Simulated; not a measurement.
The elements of this relaxed trial crystal are hidden behind letters.

```
lattice vectors (Å)
  -2.4892    2.4892    4.2256
   2.4892   -2.4892    4.2256
   2.4892    2.4892   -4.2256
fractional positions
X 0.2943 0.2943 0.0000
X 0.7057 0.7057 0.0000
Z 0.0000 0.0000 0.5000
Z 0.5000 0.0000 0.0000
Z 0.0000 0.5000 0.0000
Z 0.5000 0.5000 0.5000
Z 0.5000 0.5000 0.0000
```

Theory: DFT PBE, scalar-relativistic, plane waves, PAW. Plane waves to 420 eV, a 10×10×10 mesh through Γ for the 7-atom cell and 0.10 eV Gaussian smearing; no spin polarisation.

| Item | Value |
| --- | --- |
| Space group | I4/mmm (No. 139) |
| Conventional cell | a = 4.978 Å, c = 8.451 Å |
| Volume per atom | 14.96 Å³ |
| Density | 3.64 g/cm³ |
| Formation energy | −0.66 eV/atom |
| Gap on the 10×10×10 mesh of the 7-atom cell | 0 eV (the bands overlap slightly) |

Energies are uncorrected and count from the elements' standard states at the same level.

Problem. X is a p-block element of period 4 and Z is a p-block element of period 2. Which elements are they?

Solution. X = As, Z = O, so the formula is As2O5. Density times volume gives a mean mass of 3.64 × 14.96/1.6605 = 32.8 u per atom, and this set has 32.8 u. As is surrounded by 5 O at 1.74–1.80 Å; around O on a site of symmetry 2/m lie 2 As at 1.80 Å; O on a site of symmetry 4/mmm has 2 As at 1.74 Å. Other sets within the hints have nearly the same mass, so mass alone doesn't settle it; this one was computed.

The zero gap may come from the functional, which often closes small gaps. A structure relaxed within its symmetry needn't be a true minimum. Another cell of As2O5 relaxed alike, in C2, lies 271 meV/atom lower, so this cell isn't the stable form at this level.

Wall time of the runs with 7 atoms in the input, where recorded: PBE single point, 8.3 s; PBE cell relaxation (3 runs), 81 s to 4 min each. They ran on one thread of Arm Neoverse V2. Launch command: `dft run input.yaml --threads 1 --pin off --max-ram 2560MiB --backend cpu --events-out ev --progress --plain --runs-dir out`. This isn't a like-for-like benchmark. The hosts were shared, so the times are rough. The program was a development build.
